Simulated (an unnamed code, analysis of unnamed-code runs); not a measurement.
# Reproducing a measured charge-transition level: N on an O site in ZnO, part 2 of 3

Aim: the charge-transition level of the N on an O site in ZnO, to be set beside the measurement. Set-up: PBE, 72-site cell, PBE lattice, 420 eV, k: the single point 1/4 1/4 1/4 then 2x2x2 shifted 0.5 0.5 0.5, started with the impurity moved along one bond. The model is a cell of 72 host atoms with 1 O taken out and 1 N put in. The level is the Fermi energy at which two charge states have equal formation energy, after a correction for the images of the charge. A local or semilocal functional is the cheapest first rung.

unnamed code; PBE, 72-site cell, PBE lattice, 420 eV, k: the single point 1/4 1/4 1/4 then 2x2x2 shifted 0.5 0.5 0.5, started with the impurity moved along one bond.

So far: Set-up; Relaxation, charge 0.

## 3. Relaxation, charge −1

Level of this step: plane-wave PAW DFT, PBE; relaxation of all atoms of a defect supercell (unnamed code).

The input displaces the atoms at random before the relaxation, so that it can leave a symmetric saddle if there is one.

relax1/input.yaml

```yaml
relax:
  f_tol: 0.02
  max_steps: 80
  random_displacement: { amplitude: 0.02, seed: 938 }
crystal:
  lattice:
    - [9.83855992, 0.0, 0.0]
    - [-4.91927996, 8.52044283, 0.0]
    - [0.0, 0.0, 10.58650209]
  atoms:
    - { symbol: Zn, position: [0.111111111, 0.222222222, 0.249983552] }
    - { symbol: Zn, position: [0.222222222, 0.111111111, -1.6448e-05] }
    - { symbol: O, position: [0.222222222, 0.111111111, 0.189521448] }
    - { symbol: O, position: [0.111111111, 0.222222222, 0.439521448] }
    - { symbol: Zn, position: [0.111111111, 0.222222222, 0.749983552] }
    - { symbol: Zn, position: [0.222222222, 0.111111111, 0.499983552] }
    - { symbol: O, position: [0.222222222, 0.111111111, 0.689521448] }
    - { symbol: O, position: [0.111111111, 0.222222222, 0.939521448] }
    - { symbol: Zn, position: [0.111111111, 0.555555556, 0.249983552] }
    - { symbol: Zn, position: [0.222222222, 0.444444444, -1.6448e-05] }
    - { symbol: O, position: [0.222222222, 0.444444444, 0.189521448] }
    - { symbol: O, position: [0.111111111, 0.555555556, 0.439521448] }
    - { symbol: Zn, position: [0.111111111, 0.555555556, 0.749983552] }
    - { symbol: Zn, position: [0.222222222, 0.444444444, 0.499983552] }
    - { symbol: O, position: [0.222222222, 0.444444444, 0.689521448] }
    - { symbol: O, position: [0.111111111, 0.555555556, 0.939521448] }
    - { symbol: Zn, position: [0.111111111, 0.888888889, 0.249983552] }
    - { symbol: Zn, position: [0.222222222, 0.777777778, -1.6448e-05] }
    - { symbol: O, position: [0.222222222, 0.777777778, 0.189521448] }
    - { symbol: O, position: [0.111111111, 0.888888889, 0.439521448] }
    - { symbol: Zn, position: [0.111111111, 0.888888889, 0.749983552] }
    - { symbol: Zn, position: [0.222222222, 0.777777778, 0.499983552] }
    - { symbol: O, position: [0.222222222, 0.777777778, 0.689521448] }
    - { symbol: O, position: [0.111111111, 0.888888889, 0.939521448] }
    - { symbol: Zn, position: [0.444444444, 0.222222222, 0.249983552] }
    - { symbol: Zn, position: [0.555555556, 0.111111111, -1.6448e-05] }
    - { symbol: O, position: [0.555555556, 0.111111111, 0.189521448] }
    - { symbol: O, position: [0.444444444, 0.222222222, 0.439521448] }
    - { symbol: Zn, position: [0.444444444, 0.222222222, 0.749983552] }
    - { symbol: Zn, position: [0.555555556, 0.111111111, 0.499983552] }
    - { symbol: O, position: [0.555555556, 0.111111111, 0.689521448] }
    - { symbol: O, position: [0.444444444, 0.222222222, 0.939521448] }
    - { symbol: Zn, position: [0.444444444, 0.555555556, 0.249983552] }
    - { symbol: Zn, position: [0.555555556, 0.444444444, -1.6448e-05] }
    - { symbol: O, position: [0.555555556, 0.444444444, 0.189521448] }
    - { symbol: "N", position: [0.444444444, 0.555555556, 0.453690434] }
    - { symbol: Zn, position: [0.444444444, 0.555555556, 0.749983552] }
    - { symbol: Zn, position: [0.555555556, 0.444444444, 0.499983552] }
    - { symbol: O, position: [0.555555556, 0.444444444, 0.689521448] }
    - { symbol: O, position: [0.444444444, 0.555555556, 0.939521448] }
    - { symbol: Zn, position: [0.444444444, 0.888888889, 0.249983552] }
    - { symbol: Zn, position: [0.555555556, 0.777777778, -1.6448e-05] }
    - { symbol: O, position: [0.555555556, 0.777777778, 0.189521448] }
    - { symbol: O, position: [0.444444444, 0.888888889, 0.439521448] }
    - { symbol: Zn, position: [0.444444444, 0.888888889, 0.749983552] }
    - { symbol: Zn, position: [0.555555556, 0.777777778, 0.499983552] }
    - { symbol: O, position: [0.555555556, 0.777777778, 0.689521448] }
    - { symbol: O, position: [0.444444444, 0.888888889, 0.939521448] }
    - { symbol: Zn, position: [0.777777778, 0.222222222, 0.249983552] }
    - { symbol: Zn, position: [0.888888889, 0.111111111, -1.6448e-05] }
    - { symbol: O, position: [0.888888889, 0.111111111, 0.189521448] }
    - { symbol: O, position: [0.777777778, 0.222222222, 0.439521448] }
    - { symbol: Zn, position: [0.777777778, 0.222222222, 0.749983552] }
    - { symbol: Zn, position: [0.888888889, 0.111111111, 0.499983552] }
    - { symbol: O, position: [0.888888889, 0.111111111, 0.689521448] }
    - { symbol: O, position: [0.777777778, 0.222222222, 0.939521448] }
    - { symbol: Zn, position: [0.777777778, 0.555555556, 0.249983552] }
    - { symbol: Zn, position: [0.888888889, 0.444444444, -1.6448e-05] }
    - { symbol: O, position: [0.888888889, 0.444444444, 0.189521448] }
    - { symbol: O, position: [0.777777778, 0.555555556, 0.439521448] }
    - { symbol: Zn, position: [0.777777778, 0.555555556, 0.749983552] }
    - { symbol: Zn, position: [0.888888889, 0.444444444, 0.499983552] }
    - { symbol: O, position: [0.888888889, 0.444444444, 0.689521448] }
    - { symbol: O, position: [0.777777778, 0.555555556, 0.939521448] }
    - { symbol: Zn, position: [0.777777778, 0.888888889, 0.249983552] }
    - { symbol: Zn, position: [0.888888889, 0.777777778, -1.6448e-05] }
    - { symbol: O, position: [0.888888889, 0.777777778, 0.189521448] }
    - { symbol: O, position: [0.777777778, 0.888888889, 0.439521448] }
    - { symbol: Zn, position: [0.777777778, 0.888888889, 0.749983552] }
    - { symbol: Zn, position: [0.888888889, 0.777777778, 0.499983552] }
    - { symbol: O, position: [0.888888889, 0.777777778, 0.689521448] }
    - { symbol: O, position: [0.777777778, 0.888888889, 0.939521448] }
  host:
    repeats: [3, 3, 2]
    atoms:
      - { symbol: Zn, position: [0.333333333, 0.666666667, 0.499967103] }
      - { symbol: Zn, position: [0.666666667, 0.333333333, -3.2897e-05] }
      - { symbol: O, position: [0.666666667, 0.333333333, 0.379042897] }
      - { symbol: O, position: [0.333333333, 0.666666667, 0.879042897] }
total_charge: -1
basis:
  ecutwfc: 420
  xc_grid: 2
hamiltonian:
  xc: pbe
kpoints:
  mp_grid: { grid: [1, 1, 1], shift: [0.25, 0.25, 0.25] }
scf:
  occupations: { method: fermi_dirac, width: 0.01 }
  max_iter: 120
output:
  forces: true
  charged_corrections:
    epsilon: [5.21, 5.21, 5.27]
    static_epsilon: [10.56, 10.56, 11.59]
    defect_position: [0.444444, 0.555556, 0.439521]
checkpoint:
  write: "../relax1.run"
  compress: false
  write_wavefunctions: true
  write_every: 100000
```

On the command line:

```bash
dft run input.yaml --threads 4 --pin off --max-ram 7536MiB --backend cpu --events-out ev --progress --plain --runs-dir out
```

Numbers of over 12 decimals in the logs are rounded to 6 here.

Log:

```text
[...]
Crystal: 72 atoms, lattice volume = 887.455 Å³
Basis set: ecut = 420 eV, 17351 PW (Γ), exchange–correlation on 144×144×144 points (8 copies of the dense FFT grid, shifted against one another)
Bands: 396, of which v1, the nominal top of the filled ones, is band 324 counted from 1 (323 counted from 0)
Symmetry: 1 space group operations
k-points: 1
[...]
SCF iter   1: F=—  HF=-139733.971476 eV  |F-HF|=—  |Δ(HF+E_count)|=         —  Δρ=8.37e-3  dr2=5.88e-1  ethr=1.77e-3  ⟨swp⟩=6.0  Hψ=1400  notcnv=0  defer=8
[...]
SCF iter   8: F=-139733.828957 eV  HF=-139733.828958 eV  |F-HF|=9.72e-7  |Δ(HF+E_count)|=   2.13e-5  Δρ=2.56e-5  dr2=6.75e-6  ethr=1.54e-9  ⟨swp⟩=2.0  Hψ=1343  notcnv=0
SCF 1 converged in 8 iterations: F = -139733.828957 eV  dr2 = 6.75e-6
[...]
--- Relaxed structure (8 steps of the walk, 6 accepted, 0 SCFs on fresh bases) ---
  F+E_penalty+E_count = -139734.53872612 eV   max|allowed force component| = 3.019e-3 eV/Å
  atoms:
    - { symbol: Zn, position: [0.112279, 0.225137, 0.251510] }
    - { symbol: Zn, position: [0.222604, 0.111177, 0.001290] }
    [... 8 atoms left out ...]
    - { symbol: O, position: [0.221014, 0.444331, 0.185725] }
    [... 2 atoms left out ...]
    - { symbol: Zn, position: [0.231160, 0.448913, 0.498281] }
    - { symbol: O, position: [0.219325, 0.443448, 0.692170] }
    [... 17 atoms left out ...]
    - { symbol: Zn, position: [0.444375, 0.556252, 0.257276] }
    [... 1 atom left out ...]
    - { symbol: O, position: [0.556186, 0.444080, 0.185708] }
    - { symbol: N, position: [0.444834, 0.555270, 0.439693] }
    [... 1 atom left out ...]
    - { symbol: Zn, position: [0.551715, 0.448349, 0.497787] }
    [... 4 atoms left out ...]
    - { symbol: O, position: [0.556158, 0.779463, 0.185580] }
    [... 2 atoms left out ...]
    - { symbol: Zn, position: [0.551220, 0.769102, 0.498044] }
    - { symbol: O, position: [0.556698, 0.780750, 0.692008] }
    [... 25 atoms left out ...]
[key lines of the parts left out:]
SCF converged after 7 iterations
Free energy (F): -139734.538726 eV
Fermi energy:    7.989251 eV
```

Elapsed: 3.1 min, on 4 threads of Arm Neoverse V1, shared host; peak memory 2.2 GiB.

Relaxation path:

```
step  energy less that of the first step (eV)  largest force component (eV/Å)
   1                                   0.0000                          1.9963
   2                                  -0.4808                          1.2701
   3                                  -0.7038                          0.1223
   4                                  -0.7037                          0.3551
   5                                  -0.7039                          0.1215
   6                                  -0.7035                          0.3595
   7                                  -0.7091                          0.0278
   8                                  -0.7098                          0.0030
```

Relaxation steps 4, 6 were tried and not accepted.

The atoms that moved most (Å, from the sites as typed, ahead of the random displacement):

```
atom      dx      dy      dz  length
 N36   0.005  -0.004  -0.149   0.149
Zn46   0.000  -0.075  -0.022   0.078
Zn14   0.066   0.037  -0.019   0.078
Zn33  -0.004   0.004   0.076   0.076
Zn38  -0.057   0.032  -0.024   0.070
Zn37  -0.002   0.001  -0.056   0.056
 O43  -0.002   0.013  -0.043   0.045
 O11  -0.011  -0.002  -0.041   0.043
```

Neighbours of N36 at the end:

```
atom  distance (Å)
Zn38         1.923
Zn14         1.923
Zn46         1.924
Zn33         1.931
Zn37         3.230
 O39         3.283
 O35         3.290
 O47         3.290
 O15         3.292
  O4         3.296
 O11         3.296
 O68         3.297
 O28         3.299
 O60         3.299
 O43         3.299
 O12         3.303
```

This step gave:

```
free energy : -139734.5387 eV
```

The relaxation ends 9.9 meV an atom lower than the displaced start, with a largest force component of 0.0030 eV/Å.

## 4. Single point, charge 0

The relaxed structure is kept, and the final numbers are taken at the final level and k-points.

This step: plane-wave PAW DFT, PBE; single point of a defect supercell.

point0/input.yaml

```yaml
crystal:
  lattice:
    - [9.83855992, 0.0, 0.0]
    - [-4.91927996, 8.52044283, 0.0]
    - [0.0, 0.0, 10.58650209]
  atoms:
    - { symbol: Zn, position: [0.111553936, 0.223478219, 0.251142968] }
    - { symbol: Zn, position: [0.222323618, 0.111218002, 0.000557796] }
    - { symbol: O, position: [0.222379427, 0.111303279, 0.190244472] }
    - { symbol: O, position: [0.108888902, 0.221201813, 0.440531414] }
    - { symbol: Zn, position: [0.109883526, 0.222506144, 0.750684299] }
    - { symbol: Zn, position: [0.221167952, 0.111691419, 0.499606479] }
    - { symbol: O, position: [0.221243099, 0.111558105, 0.689389065] }
    - { symbol: O, position: [0.111056157, 0.22190951, 0.940353752] }
    - { symbol: Zn, position: [0.112870226, 0.554739003, 0.250434929] }
    - { symbol: Zn, position: [0.223213433, 0.444707802, -0.000232685] }
    - { symbol: O, position: [0.224312193, 0.444823926, 0.188803572] }
    - { symbol: O, position: [0.110739296, 0.554475515, 0.440518726] }
    - { symbol: Zn, position: [0.109937014, 0.556205739, 0.750575842] }
    - { symbol: Zn, position: [0.228122849, 0.446441533, 0.499991355] }
    - { symbol: O, position: [0.219023149, 0.443748399, 0.691505993] }
    - { symbol: O, position: [0.111347902, 0.555902289, 0.940326052] }
    - { symbol: Zn, position: [0.111449451, 0.889020421, 0.250361268] }
    - { symbol: Zn, position: [0.222473088, 0.777757672, 0.001030143] }
    - { symbol: O, position: [0.222729611, 0.777567653, 0.190863971] }
    - { symbol: O, position: [0.11204475, 0.888758115, 0.440110383] }
    - { symbol: Zn, position: [0.110785812, 0.8895291, 0.750295592] }
    - { symbol: Zn, position: [0.22288705, 0.777219738, 0.500101023] }
    - { symbol: O, position: [0.221800835, 0.778402909, 0.689862401] }
    - { symbol: O, position: [0.11153408, 0.888969087, 0.940089418] }
    - { symbol: Zn, position: [0.444804824, 0.222202755, 0.249220643] }
    - { symbol: Zn, position: [0.555487545, 0.110925491, 0.000531638] }
    - { symbol: O, position: [0.555344788, 0.110005003, 0.190366456] }
    - { symbol: O, position: [0.444810425, 0.222870017, 0.439542985] }
    - { symbol: Zn, position: [0.442846302, 0.222931974, 0.749387177] }
    - { symbol: Zn, position: [0.555698307, 0.110465549, 0.500496837] }
    - { symbol: O, position: [0.554763879, 0.112507664, 0.689705826] }
    - { symbol: O, position: [0.444242382, 0.221684069, 0.938624815] }
    - { symbol: Zn, position: [0.447800172, 0.552440579, 0.254845659] }
    - { symbol: Zn, position: [0.555855663, 0.444457515, -0.002369647] }
    - { symbol: O, position: [0.557399104, 0.442862282, 0.185994095] }
    - { symbol: "N", position: [0.443575073, 0.556461676, 0.439460834] }
    - { symbol: Zn, position: [0.442409883, 0.557273127, 0.748200167] }
    - { symbol: Zn, position: [0.556013503, 0.445377593, 0.498394423] }
    - { symbol: O, position: [0.554620342, 0.445580579, 0.68757688] }
    - { symbol: O, position: [0.444709203, 0.555495017, 0.937897738] }
    - { symbol: Zn, position: [0.445411436, 0.887231269, 0.250509283] }
    - { symbol: Zn, position: [0.555560212, 0.776795932, -0.000225117] }
    - { symbol: O, position: [0.555343814, 0.775757107, 0.189017784] }
    - { symbol: O, position: [0.445886208, 0.888867506, 0.440575496] }
    - { symbol: Zn, position: [0.443787848, 0.890069583, 0.750796501] }
    - { symbol: Zn, position: [0.554385751, 0.771809525, 0.500889672] }
    - { symbol: O, position: [0.556405365, 0.781087752, 0.691895944] }
    - { symbol: O, position: [0.444512939, 0.889004892, 0.940540941] }
    - { symbol: Zn, position: [0.777993149, 0.222411257, 0.250135869] }
    - { symbol: Zn, position: [0.889137993, 0.111214227, 0.000877105] }
    - { symbol: O, position: [0.888974248, 0.111242205, 0.190313586] }
    - { symbol: O, position: [0.776959669, 0.222829823, 0.439919164] }
    - { symbol: Zn, position: [0.77686735, 0.223147114, 0.750919321] }
    - { symbol: Zn, position: [0.88841814, 0.11172587, 0.501166058] }
    - { symbol: O, position: [0.887802498, 0.112202465, 0.690752165] }
    - { symbol: O, position: [0.777639234, 0.222467891, 0.940443416] }
    - { symbol: Zn, position: [0.778337793, 0.555651189, 0.249102826] }
    - { symbol: Zn, position: [0.889348349, 0.444798563, 0.000357048] }
    - { symbol: O, position: [0.890078719, 0.444682415, 0.190191514] }
    - { symbol: O, position: [0.778136887, 0.555870361, 0.439327139] }
    - { symbol: Zn, position: [0.777371478, 0.557472232, 0.749459914] }
    - { symbol: Zn, position: [0.889354271, 0.44424383, 0.500568828] }
    - { symbol: O, position: [0.887406351, 0.4451044, 0.68973651] }
    - { symbol: O, position: [0.778619248, 0.55620525, 0.938662452] }
    - { symbol: Zn, position: [0.777054623, 0.888908119, 0.25126983] }
    - { symbol: Zn, position: [0.88931841, 0.778048397, 0.000564906] }
    - { symbol: O, position: [0.889164032, 0.778098159, 0.190269436] }
    - { symbol: O, position: [0.779012755, 0.891142168, 0.440551771] }
    - { symbol: Zn, position: [0.777829204, 0.890237044, 0.75090497] }
    - { symbol: Zn, position: [0.88909371, 0.779237607, 0.49958517] }
    - { symbol: O, position: [0.888785091, 0.77903884, 0.689353203] }
    - { symbol: O, position: [0.778309315, 0.889167538, 0.940549565] }
  host:
    repeats: [3, 3, 2]
    atoms:
      - { symbol: Zn, position: [0.333333333, 0.666666667, 0.499967103] }
      - { symbol: Zn, position: [0.666666667, 0.333333333, -3.2897e-05] }
      - { symbol: O, position: [0.666666667, 0.333333333, 0.379042897] }
      - { symbol: O, position: [0.333333333, 0.666666667, 0.879042897] }
basis:
  ecutwfc: 420
  xc_grid: 2
hamiltonian:
  xc: pbe
kpoints:
  mp_grid: { grid: [2, 2, 2], shift: [0.5, 0.5, 0.5] }
magnetization:
  spin_polarized: true
  initial_magnetization: 1
  spin_locking: { lock_magnetization: hard }
scf:
  occupations: { method: fermi_dirac, width: 0.01 }
  max_iter: 120
output:
  forces: true
  charged_corrections:
    epsilon: [5.21, 5.21, 5.27]
    static_epsilon: [10.56, 10.56, 11.59]
    defect_position: [0.444444, 0.555556, 0.439521]
  eigenvalues: true
checkpoint:
  read: "../relax0.run"
  write: "../point0.run"
  compress: false
  write_wavefunctions: true
  write_every: 100000
```

Log:

```text
[...]
Crystal: 72 atoms, lattice volume = 887.455 Å³
Basis set: ecut = 420 eV, 17351 PW (Γ), exchange–correlation on 144×144×144 points (8 copies of the dense FFT grid, shifted against one another)
Bands: 396, of which v1, the nominal top of the filled ones, is band 324 counted from 1 (323 counted from 0)
Symmetry: 1 space group operations
[...]
k-points: 4 of 8 (time reversal used)
[...]
Stability of the state it starts from, as read at its close in the collinear treatment: not read negative (Ritz values of 1 − χ₀K, real part plus size of imaginary part, from 0.54 to 2.0, by its mixing steps under no symmetry); [...]
Starting moments: Σ|m| = 1 μB on 72 of 72 sites; this step starts from the density that it was given
[...]
--- Forces (eV/Å), atoms counted from 1 ---
  atom   1  Zn     0.01970723     0.01522182    -0.07422498
  atom   2  Zn     0.01240127     0.00531250     0.00158318
  [... 8 atoms left out ...]
  atom  11  O     -0.01976153    -0.05173689    -0.04631942
  [... 2 atoms left out ...]
  atom  14  Zn    -0.08985124     0.09316943     0.00955911
  [... 18 atoms left out ...]
  atom  33  Zn    -0.08187184     0.02782796     0.07084888
  [... 2 atoms left out ...]
  atom  36  N      0.23025667    -0.14173358    -0.00210578
  atom  37  Zn     0.07933412    -0.03542950    -0.00844701
  atom  38  Zn    -0.21877710     0.15816855    -0.09102661
  atom  39  O      0.03904499    -0.01832998     0.14852315
  [... 3 atoms left out ...]
  atom  43  O      0.04558778     0.02557111    -0.01945637
  atom  44  O      0.01800901     0.00911582     0.00191173
  [... 1 atom left out ...]
  atom  46  Zn    -0.10444139     0.03674805     0.05008717
  [... 26 atoms left out ...]
  max |Σ_I F_I| component: 2.34e-5 eV/Å
--- Band table (eV; the first three rows and the last of 8) ---
[...]
[... further k-points left out ...]
[key lines of the parts left out:]
SCF converged after 15 iterations
Magnetization: 1.0000 μB (324.0000 up, 323.0000 down)
Free energy (F): -139740.928730 eV
Fermi energy:    6.890223 (↑ 7.531049, ↓ 6.890223) eV
```

Elapsed: 7.3 min, on 4 threads; peak memory 4.5 GiB.

In the SCF lines HF is the Harris–Foulkes energy and dr2 the Hartree energy of the density residual, in eV; the loop may stop once dr2 is under the threshold and the program's other checks hold. Hψ counts applications of the Hamiltonian.

This step gave:

```yaml
free_energy: -139740.9287 eV
smearing_term_ts: 0.005185 eV
total_moment: 1 μB
integral_of_the_absolute_spin_density: 1.109 μB
spin_contamination: 0.003343
```

(Continued in part 3 of 3.)

[Logs are printed without paths, hosts, clocks, repeated set-up lines and the standing remarks that a program may print on its own settings, such as how far it seeks lower states.]

[Hosts, paths, dates, database ids (printed as entryN), source tags and the programs' standing remarks are cut or masked in the printed files.]

[For some hosts the program warned that the k-mesh of the response run may be too coarse for force constants and the static dielectric constant; such warnings are not shown here.]
